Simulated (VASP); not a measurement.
Here is a VASP 6.6.1 calculation.

File INCAR:

```
SYSTEM = Tl
PREC     = Accurate       ! precision mode
ENCUT    = 520            ! plane-wave cutoff, eV
EDIFF    = 1E-8           ! SCF threshold, eV
ISMEAR   = -1             ! smearing method
SIGMA    = 0.05           ! smearing width, eV
LREAL    = .FALSE.        ! projectors in reciprocal space
LASPH    = .TRUE.         ! aspherical terms in the spheres
NELM     = 100            ! most SCF steps
ALGO     = Fast           ! electronic algorithm
ISIF     = 2              ! what is computed and relaxed
LWAVE    = .FALSE.        ! write WAVECAR
LCHARG   = .FALSE.        ! write CHGCAR
GGA      = PE             ! functional
LEFG     = .TRUE.       
NBANDS   = 12             ! bands
```

Contents of KPOINTS:

```
regular mesh
0
G
  12 12 12
  0 0 0
```

File POSCAR:

```
Tl
1.0
   -2.0075483613      2.0075483613      1.9476240540
    2.0075483613     -2.0075483613      1.9476240540
    2.0075483613      2.0075483613     -1.9476240540
Tl
1
Direct
    0.0000000000      0.0000000000      0.0000000000
```

Potentials or basis: VASP PAW PBE potentials, release 64 (Tl_d).

Run with:

```console
$ cat potpaw_PBE.64/Tl_d/POTCAR > POTCAR
$ mpirun -np 1 vasp_std > vasp.out
```

Q: Predict the pressure.

A: -0.1 GPa.

Q: Estimate the band gap on the k mesh.

A: None (metal or under the smearing width).

Electric field gradients, principal values (V/Å²):
| atom | Vxx | Vyy | Vzz |
| --- | --- | --- | --- |
| 1 Tl | 0.455 | 0.456 | -0.910 |

Spin-orbit coupling is left out, which matters for the levels of Tl.

Cost: the VASP run behind this took 49 s of wall time on one MPI rank of Intel Xeon Platinum 8488C (Sapphire Rapids). The host was shared with other jobs, which can slow a run.
